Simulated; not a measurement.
Level of theory: DFT PBE, scalar-relativistic, plane waves, PAW. Settings: cutoff 420 eV, Γ-centred meshes spaced at most about 0.3 Å⁻¹, and about 0.25 Å⁻¹ or finer for metals (2π included), Gaussian smearing. No spin polarisation.

These are static total energies at zero pressure.

Question: Which of these relaxed structures of As2Se is the lowest in energy?
A.

```cif
data_structure
_symmetry_space_group_name_H-M 'P-4m2'
_symmetry_Int_Tables_number 115
_cell_length_a 3.7365
_cell_length_b 3.7365
_cell_length_c 4.9618
_cell_angle_alpha 90.000
_cell_angle_beta 90.000
_cell_angle_gamma 90.000
_cell_volume 69.27
loop_
_atom_site_label
_atom_site_type_symbol
_atom_site_symmetry_multiplicity
_atom_site_Wyckoff_symbol
_atom_site_fract_x
_atom_site_fract_y
_atom_site_fract_z
_atom_site_occupancy
As1 As 2 g 0.50000 0.00000 0.90338 1
Se1 Se 1 d 0.00000 0.00000 0.50000 1
```

B.

```cif
data_structure
_symmetry_space_group_name_H-M 'C2/m'
_symmetry_Int_Tables_number 12
_cell_length_a 6.9104
_cell_length_b 3.7760
_cell_length_c 5.1601
_cell_angle_alpha 90.000
_cell_angle_beta 100.061
_cell_angle_gamma 90.000
_cell_volume 132.57
loop_
_atom_site_label
_atom_site_type_symbol
_atom_site_symmetry_multiplicity
_atom_site_Wyckoff_symbol
_atom_site_fract_x
_atom_site_fract_y
_atom_site_fract_z
_atom_site_occupancy
As1 As 4 i 0.63772 0.00000 0.86159 1
Se1 Se 2 c 0.00000 0.00000 0.50000 1
```

Answer: B. The other, A, lies 207 meV/atom higher. Forms: B C2/m; A P-4m2. Counting Se atoms around As (those within 1.25 times the shortest such distance or 1.15 times the sum of covalent radii; a plus sign parts nearer from farther groups): B has As 2+1; A has As 2. B holds As–As nets (shortest 2.57 Å); in A the shortest As–As distance is 2.81 Å, near bonding range too. Both come from invented guesses. The lowest form computed isn't among them: it has space group P-3m1 (No. 164), 24.1 Å³/atom and lies 137 meV/atom below the best shown. Even the lowest of the cells shown lies +0.08 eV/atom against the elements.

Cells relaxed within their symmetry can be saddle points. Some types were kept out of the candidates beforehand, so the set may lack a known form.
